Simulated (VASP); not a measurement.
# Si4H3C: relaxation of the atoms with PBEsol

Slab: Si4H3C, a slab with vacuum.

```
Si C H
1.0
     3.84030    0.00000    0.00000
     1.92015    3.32579    0.00000
     0.00000    0.00000   26.69067
Si C H
8 2 6
Cartesian
  0.0000 0.0000 18.4407
  1.9201 1.1086 17.6568
  1.9201 1.1086 15.3051
  3.8403 2.2172 14.5212
  3.8403 2.2172 12.1695
  0.0000 0.0000 11.3856
  0.0000 0.0000 9.0339
  1.9201 1.1086 8.2500
  0.0000 0.0000 20.3207
  1.9201 1.1086 6.3700
  0.8920 0.5150 20.6907
  2.9483 0.5150 20.6907
  1.9201 2.2958 20.6907
  1.0281 0.5936 6.0000
  2.8122 0.5936 6.0000
  1.9201 2.1386 6.0000
```

```yaml
Program: VASP 6.6.1
Task: relaxation of the atoms
Functional: PBEsol
Potentials_or_basis: VASP PAW PBE potentials, release 64 (Si, C, H)
Cutoff: 450 eV
k_mesh: 6 × 6 × 1
Occupations: fermi-dirac, width 0.05 eV
Spin: no spin polarisation
Further_INCAR_settings: ALGO = Normal; EDIFF = 1e-06; IBRION = 2; EDIFFG = -0.005; NSW = 60
```

| Property | Result |
| --- | --- |
| Energy gained by relaxing | 3.0 meV/atom |
| Ionic steps | 27 |
| Largest force after relaxing | 0.004 eV/Å |
| Band gap on the k mesh | 0.77 eV, indirect (least direct gap 1.53 eV) |

Forces in eV/Å, atoms in the order of the input:
```
Si   0.000  0.000  0.004
Si   0.000  0.000  0.002
Si   0.000  0.000 -0.002
Si   0.000  0.000 -0.003
Si   0.000  0.000  0.003
Si   0.000  0.000  0.002
Si   0.000  0.000 -0.002
Si   0.000  0.000 -0.004
C    0.000  0.000  0.000
C    0.000  0.000  0.000
H    0.003  0.002  0.002
H   -0.003  0.002  0.002
H    0.000 -0.003  0.002
H   -0.003 -0.002 -0.002
H    0.003 -0.002 -0.002
H    0.000  0.003 -0.002
```

The path:
```csv
step,energy change (eV),largest force (eV/Å),pressure (GPa)
1,0.0000,0.5587,0.83
2,-0.0272,0.1991,0.51
3,-0.0274,0.1981,0.48
4,-0.0372,0.1281,0.47
5,-0.0385,0.1957,0.47
6,-0.0401,0.1590,0.64
7,-0.0415,0.0800,0.57
8,-0.0428,0.0394,0.52
9,-0.0428,0.0496,0.51
10,-0.0433,0.0225,0.48
11,-0.0434,0.0458,0.45
12,-0.0438,0.0392,0.43
13,-0.0445,0.0544,0.35
14,-0.0447,0.0541,0.35
15,-0.0454,0.0532,0.34
16,-0.0461,0.0912,0.33
17,-0.0454,0.2306,0.30
18,-0.0462,0.1288,0.32
19,-0.0464,0.1188,0.31
20,-0.0470,0.0882,0.28
21,-0.0476,0.0275,0.22
22,-0.0477,0.0234,0.20
23,-0.0477,0.0238,0.20
24,-0.0477,0.0157,0.20
25,-0.0477,0.0191,0.19
26,-0.0477,0.0125,0.19
27,-0.0478,0.0042,0.19
```

Final structure:
```
Si C H
1.0
     3.84030    0.00000    0.00000
     1.92015    3.32579    0.00000
     0.00000    0.00000   26.69067
Si C H
8 2 6
Cartesian
  0.0000 0.0000 18.4458
  1.9201 1.1086 17.6501
  1.9201 1.1086 15.3029
  3.8403 2.2172 14.5206
  3.8403 2.2172 12.1700
  0.0000 0.0000 11.3878
  0.0000 0.0000 9.0406
  1.9201 1.1086 8.2449
  0.0000 0.0000 20.3608
  1.9201 1.1086 6.3298
  0.8870 0.5121 20.7620
  2.9533 0.5121 20.7620
  1.9201 2.3016 20.7620
  1.0332 0.5965 5.9287
  2.8071 0.5965 5.9287
  1.9201 2.1328 5.9287
```

Levels at points of the mesh, in eV from the valence-band top:
| k point | band 20 | band 21 | band 22 | band 23 | band 24 | band 25 | band 26 | band 27 |
| --- | --- | --- | --- | --- | --- | --- | --- | --- |
| (0.00, 0.00, 0.00) | -0.28 | -0.28 | 0.00 | 0.00 | 1.53 | 1.55 | 1.94 | 2.29 |
| (0.50, 0.00, 0.00) | -2.21 | -1.70 | -1.65 | -1.26 | 0.77 | 1.16 | 1.31 | 1.73 |

Wall time 13 min on 1 thread of Intel(R) Xeon(R) Platinum 8559C (Emerald Rapids), on a shared host, peak memory 0.43 GiB.

Caveat: the cutoff is under 1.25 times the usual one of these potentials, so pressure, stress and relaxed cells hold a basis-set (Pulay) error; the PAW data sets were made with another functional, which shifts forces and pressure a little. A hybrid or GW would open this gap; PBEsol tends to underestimate it.
